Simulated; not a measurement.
A relaxed cell of Ga2AsN is given with its symmetry left out. The cell was found from a structure generator's guess, not taken from experiment.

Theory: DFT PBE, scalar-relativistic, plane waves, PAW. Cutoff 420 eV, Γ-centred mesh, Gaussian smearing, no spin polarisation.

```
Ga As N
1.0
     3.62468    0.00000    0.00000
    -1.81234    3.13906    0.00000
     0.00000    0.00000    6.09638
Ga As N
2 1 1
Direct
  0.33333 0.66667 0.95780
  0.66667 0.33333 0.54973
  0.33333 0.66667 0.36752
  0.66667 0.33333 0.87296
```

Formation energies are uncorrected and refer to the elements' standard structures at the same level (N₂ as a molecule).

**Question.** Find its symmetry and describe it.

**Answer.** P3m1 (No. 156), with As and N ordered on wurtzite sites. Conventional cell: a = 3.625 Å, c = 6.096 Å. Around Ga on its first site lie 3 N at 2.16 Å and 1 As at 2.50 Å; Ga on its second site is surrounded by 1 N at 1.97 Å and 3 As at 2.37 Å; As is surrounded by 4 Ga at 2.37–2.50 Å; N is surrounded by 1 Ga at 1.97 Å and 3 Ga at 2.16 Å.

**Question.** What is its formation energy per atom?

**Answer.** −0.04 eV/atom.

**Question.** Is it a metal?

**Answer.** Yes, bands cross the Fermi level on the 12×12×8 mesh, though with few states there, as in a semimetal.

The last run used a 12×12×8 mesh (in the run's order of axes) for its 4-atom cell and Gaussian smearing of 0.10 eV. The zero gap may come from the functional, which often closes small gaps. The reference form of As is held partly by dispersion forces, which this level lacks. A structure relaxed within its symmetry needn't be a true minimum. Another cell of Ga2AsN relaxed alike, in P-4m2, lies 35 meV/atom lower, so this cell isn't the stable form at this level.

Wall time of the runs with 4 atoms in the input, where recorded: PBE single point, 3 s; PBE cell relaxation (3 runs), 23 to 68 s each. They ran on one thread of Intel Xeon Platinum 8488C (Sapphire Rapids). Launch command: `dft run input.yaml --threads 1 --pin off --max-ram 2560MiB --backend cpu --events-out ev --progress --plain --runs-dir out`. This isn't a like-for-like benchmark. The hosts were shared, and the program was a development build.
